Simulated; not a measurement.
Computed with an electronic-structure code, DFT PBE, scalar-relativistic, plane waves, PAW. Settings: cutoff 420 eV, Γ-centred meshes spaced at most about 0.3 Å⁻¹, and about 0.25 Å⁻¹ or finer for metals (2π included), Gaussian smearing. No spin polarisation in the final relaxations.

Temperature and zero-point effects are left out. All come from trial cells, and lower structures may exist.

Question: These unrelaxed guesses for HfSi2N2 are each relaxed within their symmetry. Order them by the energy at which they end, lowest first.
A.

```xyz
5
Lattice="-1.6859 1.6859 5.2917 1.6859 -1.6859 5.2917 1.6859 1.6859 -5.2917" Properties=species:S:1:pos:R:3 pbc="T T T"
Hf    0.0000    0.0000    0.0000
Si    0.0000    0.0000    3.7360
Si    0.0000    0.0000    6.8475
N     0.0000    1.6859    0.0000
N     1.6859    0.0000    0.0000
```

B.

```xyz
5
Lattice="1.7279 -6.3592 0.0000 1.7279 6.3592 0.0000 0.0000 0.0000 3.3168" Properties=species:S:1:pos:R:3 pbc="T T T"
Hf    0.0000    0.0000    0.0000
Si    1.7279    3.8147    0.0000
Si    1.7279   -3.8147    0.0000
N     1.7279    1.7495    1.6584
N     1.7279   -1.7495    1.6584
```

C.

```xyz
5
Lattice="3.6668 0.0000 0.0000 -1.8334 3.1756 0.0000 0.0000 0.0000 6.2928" Properties=species:S:1:pos:R:3 pbc="T T T"
Hf    0.0000    0.0000    0.0000
Si    1.8334    1.0585    4.6036
Si    0.0000    2.1170    1.6892
N     1.8334    1.0585    2.3264
N     0.0000    2.1170    3.9664
```

D.

```xyz
5
Lattice="0.0000 2.4772 5.4606 2.4502 0.0000 5.4606 2.4502 2.4772 0.0000" Properties=species:S:1:pos:R:3 pbc="T T T"
Hf    0.0000    0.0000    0.0000
Si    3.6753    3.7158    8.1909
Si    1.2251    1.2386    2.7303
N     2.4502    2.4772    3.9447
N     2.4502    2.4772    6.9765
```

Answer: C (ends in P-3m1, 0 meV/atom), A (ends in I4/mmm, 0.44 eV/atom), B (ends in Cmmm, 0.46 eV/atom), D (ends in Fmmm, 0.74 eV/atom).

Weakly bound directions are ill-defined at this level, which has no dispersion term (P-3m1), and this can change margins and order among such cells. Spin–orbit coupling, which can matter for Hf, is left out. Cells relaxed within their symmetry can be saddle points. Some candidate types were left out of the draw beforehand, so a known form may be missing.

Cost: 4 of the runs behind this (PBE cell relaxation; inputs of 5 atoms) took 3.2 to 16 min of wall time each, on one thread of Intel Xeon at 2.5 GHz (Skylake/Cascade Lake). Launch command: `dft run input.yaml --threads 1 --pin off --max-ram 2560MiB --backend cpu --events-out ev --progress --plain --runs-dir out`. The hosts were shared, and the program was a development build.
